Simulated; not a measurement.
Input

```yaml
crystal:
  lattice:
    - [-1.6056589203, 1.6056589203, 1.6056589203]
    - [1.6056589203, -1.6056589203, 1.6056589203]
    - [1.6056589203, 1.6056589203, -1.6056589203]
  atoms:
    - { symbol: W, position: [0.0, 0.0, 0.0] }
hamiltonian:
  xc: r2scan
  pseudopotentials:
    kind: paw
    paw:
      W: "pseudopotentials/W.paw"
basis:
  ecutwfc: 500
  fft_grid_basis: typed
kpoints:
  mp_grid: { grid: [23, 23, 23], shift: [0, 0, 0] }
magnetization:
  spin_polarized: false
scf:
  occupations: { method: fermi_dirac, width: 0.1 }
output:
  stress: true
```

Terminal output

```
Engine: dft, x86_64-unknown-linux-gnu
Pseudopotentials: kind: paw
Pseudopotential: W, paw, valence charge 14, recommended cutoff 500 eV (meta_gga) 
Functional definition: r2SCAN
  parameter k0 = 0.174
  parameter k1 = 0.065
  parameter a1 = 4.9479
  exchange = r2scan_x(k0 = k0, k1 = k1, a1 = a1)
  correlation = r2scan_c
Crystal: 1 atoms, lattice volume = 16.558 Å³
Basis set: ecut = 500 eV, 429 PW (Γ), exchange–correlation on 96×96×96 points (64 copies of the dense FFT grid, shifted against one another)
Bands: 11, of which v1, the nominal top of the filled ones, is band 7 counted from 1 (6 counted from 0)
Symmetry: 48 space group operations
Space group: Im-3m (ITA 229), of the structure as read, at distance tolerance 2.5e-5 Å
k-points: 364 of 12167
Non-local potential: W, projectors of the file, l = 0: 3, l = 1: 2, l = 2: 2, l = 3: 1
PAW form: soft (Blöchl's): semilocal exchange-correlation on the pseudo side does not see the compensation charge
PAW frozen core: W, regenerated for the run's functional (the file was generated under x = pbe(κ = 0.804, μ = 0.2195149727645171), c = pbe(β = 0.06672455060314922))
PAW one-centre angular grid: W, 590 points (default); XC on 160 Gauss nodes
Initial density: superposition of atomic densities (neutral atoms: chi_scale 0, normalization atom), corrected by the library's trained network
Initial wavefunctions: pseudopotential atomic-orbital guess
Functional: x = r2scan, c = r2scan; τ floored in thin density (d = 2e-4 eV/Å³)
SCF iter   1: F=—  HF=-10397.268295 eV  |F-HF|=—  |Δ(HF+E_count)|=         —  Δρ=6.15e-3  dr2=1.91e-3  dr2_τ=4.64e-2  ethr=1.77e-3  ⟨swp⟩=5.0  Hψ=23341  notcnv=0
SCF iter   2: F=—  HF=-10397.281867 eV  |F-HF|=—  |Δ(HF+E_count)|=   1.36e-2  Δρ=3.59e-3  dr2=4.77e-4  dr2_τ=1.19e-4  ethr=1.36e-5  ⟨swp⟩=2.6  Hψ=9396  notcnv=0
SCF iter   3: F=—  HF=-10397.282485 eV  |F-HF|=—  |Δ(HF+E_count)|=   6.18e-4  Δρ=6.81e-4  dr2=2.01e-5  dr2_τ=1.34e-5  ethr=3.41e-6  ⟨swp⟩=2.6  Hψ=6051  notcnv=0
SCF iter   4: F=—  HF=-10397.282500 eV  |F-HF|=—  |Δ(HF+E_count)|=   1.56e-5  Δρ=6.88e-5  dr2=1.86e-7  dr2_τ=2.20e-7  ethr=1.43e-7  ⟨swp⟩=2.6  Hψ=6351  notcnv=0
iter 5 did not close the SCF: its close was put off for the readings that it lacked (scf_convergence_deferred on its scf_iter line)
SCF iter   5: F=-10397.282500 eV  HF=-10397.282500 eV  |F-HF|=6.36e-9  |Δ(HF+E_count)|=   7.36e-8  Δρ=1.05e-5  dr2=3.19e-9  dr2_τ=2.69e-9  ethr=1.33e-9  ⟨swp⟩=2.7  Hψ=6521  notcnv=0
SCF iter   6: F=-10397.282500 eV  HF=-10397.282500 eV  |F-HF|=1.26e-10  |Δ(HF+E_count)|=   7.17e-9  Δρ=1.12e-6  dr2=5.90e-11  dr2_τ=4.68e-11  ethr=2.28e-11  ⟨swp⟩=2.0  Hψ=13693  notcnv=0
SCF 1 converged in 6 iterations: F = -10397.282500 eV  dr2 = 5.90e-11
SCF converged after 6 iterations
Free energy (F): -10397.282500 eV
Harris-Foulkes:  -10397.282500 eV  (|F-HF|=1.26e-10)
Internal energy: -10397.270001 eV  (E = F + TS)
E sigma→0 (E₀):  -10397.276251 eV
Entropy (-TS):   -0.012500 eV (-12.500 meV/atom)
Fermi energy:    21.351758 eV
--- Per-component energies (eV) ---
  E_band       = -110.852814
  E_kinetic    = 448.721787
  E_local      = -629.444456  (includes V_loc(G=0)·N_el)
  E_nonlocal   = 0.787770
  E_hartree    = 223.832180
  E_xc         = -248.428096
  E_vxc        = -258.978118  (∫ρ·V_xc dr)
  E_paw        = -8592.944862  (= ΣΔE_a)
  E_vpaw       = -132.949497  (= ΣTr[D̂ρ^β])
  E_aug_tail   = -0.000049  (compensation charges beyond the density's cutoff)
  E_vtau       = 13.345465  (kinetic-family band-sum trace: ∫τ·v_τ [+ j·A + Jᵃ·Aᵃ] dr)
  E_ewald      = -1599.206326
  E_core_change = -0.587949  (= ΣΔE_core)
  E_smearing   = -0.012500  (= −TS)
  E_closure    = 0.000000  (closes the sum)
  Σ components = -10397.282500   (vs F -10397.282500, Δ=0.00e0)
--- Stress (GPa, compression-positive) ---
      -11.811494      -0.000000       0.000000
       -0.000000     -11.811494      -0.000000
        0.000000      -0.000000     -11.811494
  P = ⅓ Tr σ = -11.8115 GPa (-118.115 kbar)
```

Timing: the r2SCAN equation of state behind this took 15 s of wall time on one thread (processor not recorded). The program was a development build.
